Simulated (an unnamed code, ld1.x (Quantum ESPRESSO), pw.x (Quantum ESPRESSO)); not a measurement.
## beryllium (Be): does the TM potential hold in the solid?

| Quantity | Value |
| --- | --- |
| Element | beryllium (Be) |
| Generator | ld1.x (Quantum ESPRESSO) 7.5 |
| Type | norm-conserving Troullier–Martins (Kleinman–Bylander form) |
| Functional | PBE |
| Relativity | scalar-relativistic |
| Frozen core | [He] |
| Valence charge | 2 |
| Reference configuration | 2s2 2p0 |
| Partial waves | 2s (bound): rc 2.05 bohr; 3d channel at -0.1 Ry: rc 3.30 bohr; 2p (bound, empty): rc 4.00 bohr |
| Local potential | the p channel |
| Core correction | Bessel-smoothed model core inside 1.70 bohr |

Crystal test: bcc Be in pw.x 7.5, no spin, 18³ k-points, Fermi–Dirac smearing 0.01 Ry, cutoffs 50/200 Ry. The reference is all-electron LAPW (unnamed code) with the same functional, mesh and smearing; V0 and B0 come from Birch–Murnaghan fits to the pressures at five volumes. Errors are pseudo minus all-electron; Δ is the rms difference of the E(V) curves that follow from these fits, minima aligned, over ±6 % about the mean V0. Mesh and smearing are coarse, so the numbers serve the comparison and aren't converged zero-temperature values; the lattice is a test structure that the element need not adopt.

All-electron: a0 = 2.501 Å (V0 = 7.82 Å³/atom), B0 = 122.0 GPa.

**Question.** How far does the potential miss the all-electron equation of state?

**Answer.** mean pressure error (GPa): -14.41. The pressure does not cross zero within the volumes sampled, so no fit is given. The largest radius (4.00 bohr) exceeds half the bond length (2.05 bohr), so the spheres overlap, which is one possible source of error among others. This is a poor potential for the solid.

```tsv
V (Å³/atom)	P all-electron (GPa)	P pseudo (GPa)
7.430	6.89	-11.72
7.625	3.27	-13.07
7.821	0.04	-14.20
8.017	-2.85	-15.16
8.212	-5.43	-15.96
```

**Question.** At the middle volume, how do free energy and pressure move when the wave cutoff is lowered (ecutrho kept at four times it)?

**Answer.**

```
cutoff (Ry)  shift of F (meV/atom)  shift of P (GPa)
         22                   +5.4             -0.09
         30                   +1.2             -0.12
         40                   +0.1             +0.01
```

The run at the middle volume (195 k-points, 5 iterations) took about 5.3 s on one core of a shared host (Intel(R) Xeon(R) Processor @ 2.60GHz, 24 threads, 32 GiB, load 9).
